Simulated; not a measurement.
The calculation used an electronic-structure code, DFT PBE, scalar-relativistic, plane waves, PAW. Settings: cutoff 420 eV, Γ-centred meshes spaced at most about 0.3 Å⁻¹, and about 0.25 Å⁻¹ or finer for metals (2π included), Gaussian smearing. No spin polarisation.

Temperature and zero-point effects are left out.

Compare these two cells of Ta₃AlN₄, each relaxed at this level.

A.

```
Ta Al N
1.0
     2.93432    0.00000    0.00000
    -1.46716    2.54120    0.00000
     0.00000    0.00000   11.26375
Ta Al N
3 1 4
Direct
  0.00000 0.00000 0.24252
  0.00000 0.00000 0.50000
  0.00000 0.00000 0.75748
  0.00000 0.00000 0.00000
  0.66667 0.33333 0.88607
  0.66667 0.33333 0.11393
  0.66667 0.33333 0.37138
  0.66667 0.33333 0.62862
```

B.

```
Ta Al N
1.0
     2.91077    0.00000    0.00000
    -1.45538    2.52080    0.00000
     0.00000    0.00000   11.28224
Ta Al N
3 1 4
Direct
  0.00000 0.00000 0.50000
  0.00000 0.00000 0.23770
  0.00000 0.00000 0.76230
  0.00000 0.00000 0.00000
  0.33333 0.66667 0.10432
  0.33333 0.66667 0.62930
  0.66667 0.33333 0.37070
  0.66667 0.33333 0.89568
```

Problem. Which form is favoured at zero pressure, and by what margin per atom?

Solution. A is lower, by 53 meV/atom. A has Ta and Al ordered on tungsten carbide sites, space group P-6m2 (No. 187), 10.5 Å³/atom and no gap on its mesh; B has space group P-3m1 (No. 164), 10.3 Å³/atom and no gap. Counting N atoms around Al and Ta (those within 1.25 times the shortest such distance or 1.15 times the sum of covalent radii), A and B both have Ta 6, Al 6. Both come from invented guesses.

Spin–orbit coupling, which can matter for Ta, is left out. Cells relaxed within their symmetry can be saddle points.
